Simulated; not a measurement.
A simulated pattern of a form of HfTe2. Kinematic powder pattern with Cu Kα radiation (1.5418 Å), neutral-atom form factors and the Lorentz–polarisation factor, no thermal motion; peaks from 8° to 90° over 1 % of the strongest.

```tsv
2θ (°)	d (Å)	I (%)
12.26	7.222	53
24.65	3.611	1.8
25.87	3.444	2.2
28.71	3.109	100
36.04	2.492	65
37.35	2.407	2.6
45.62	1.989	33
46.00	1.973	29
47.42	1.917	11
50.55	1.806	8.2
52.54	1.742	1.2
54.80	1.675	16
59.46	1.554	15
60.38	1.533	3.9
64.52	1.444	1.0
66.79	1.401	9.6
70.44	1.337	18
70.73	1.332	7.0
73.99	1.281	13
78.02	1.225	14
82.55	1.169	3.1
84.36	1.148	5.7
84.63	1.145	10
85.45	1.136	5.6
85.67	1.134	2.1
88.31	1.107	4.0
```

The cell is a computed one, relaxed with DFT PBE, scalar-relativistic, plane waves, PAW, from a structure search; it needn't be the ground state.

Problem. Which cell and structure give it?

Solution. Space group P-3m1 (No. 164), trigonal, a = 3.977 Å, c = 7.222 Å. Hf is surrounded by 6 Te at 2.90 Å; around Te lie 3 Hf at 2.90 Å.

```cif
data_structure
_symmetry_space_group_name_H-M 'P-3m1'
_symmetry_Int_Tables_number 164
_cell_length_a 3.9772
_cell_length_b 3.9772
_cell_length_c 7.2220
_cell_angle_alpha 90.000
_cell_angle_beta 90.000
_cell_angle_gamma 120.000
_cell_volume 98.93
loop_
_atom_site_label
_atom_site_type_symbol
_atom_site_symmetry_multiplicity
_atom_site_Wyckoff_symbol
_atom_site_fract_x
_atom_site_fract_y
_atom_site_fract_z
_atom_site_occupancy
Hf1 Hf 1 a 0.00000 0.00000 0.00000 1
Te1 Te 2 d 0.66667 0.33333 0.75465 1
```

This is the computed cell; others can give like lines.

No dispersion correction is applied, so the spacing and binding between layers, chains or molecules are poorly described. These runs have no spin–orbit coupling, which can matter for Hf and Te.

Cost: one of the runs behind this, the PBE cell relaxation (3 atoms in its input), took 1.7 min on one thread of Intel Xeon Platinum 8259CL (Skylake/Cascade Lake), with a peak memory of 0.62 GiB. Launch command: `dft run input.yaml --threads 1 --pin off --max-ram 2560MiB --backend cpu --events-out ev --progress --plain --runs-dir out`. The host was shared, and the program was a development build.
